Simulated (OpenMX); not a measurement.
Runs of OpenMX 3.8.5 on AlCl. The structure is tetragonal, space group I4/mmm (No. 139). Conventional cell: a = 4.190 Å, b = 4.190 Å, c = 5.697 Å, α = 90.00°, β = 90.00°, γ = 90.00°. Around Al (site symmetry 4/mmm) lie 6 Cl at 2.85 to 2.96 Å. Cl (site symmetry 4/mmm) has 6 Al at 2.85 to 2.96 Å as nearest neighbours. The cell was built by a generator and needn't be a form met in nature.

```csv
cell,pressure (GPa)
"I4/mmm, 25.0 Å³/atom",3.4
"Fm-3m, 23.12 Å³/atom",6.4
"I4/mmm, 21.3 Å³/atom",(b)
"I4/mmm, 22.2 Å³/atom",(a)
"I4/mmm, 24.05 Å³/atom",4.8
```

Alike in all rows: task band structure; level PBE; potentials or basis OpenMX 2013 PBE set, Al7.0-s2p2d1, Cl7.0-s2p2d1f1, grid cutoff 300 Ry; no spin polarisation; k mesh 7 × 7 × 7; smearing fermi-dirac 0.05 eV.

Task: Fill in the values left out.

Result: (a) 8.3; (b) 10.5.

Caveats: the basis of atomic orbitals isn't converged, which shifts pressures, moduli and gaps.

Cost: 5 timed runs behind this (PBE band structure; inputs of 2 atoms) needed 1.7 to 1.8 min of wall time each (median 1.8 min), on one thread of Intel Xeon 6975P-C (Granite Rapids). Launch command: `openmx AlCl.dat -nt 1 > AlCl.std`. The hosts were shared with other jobs.
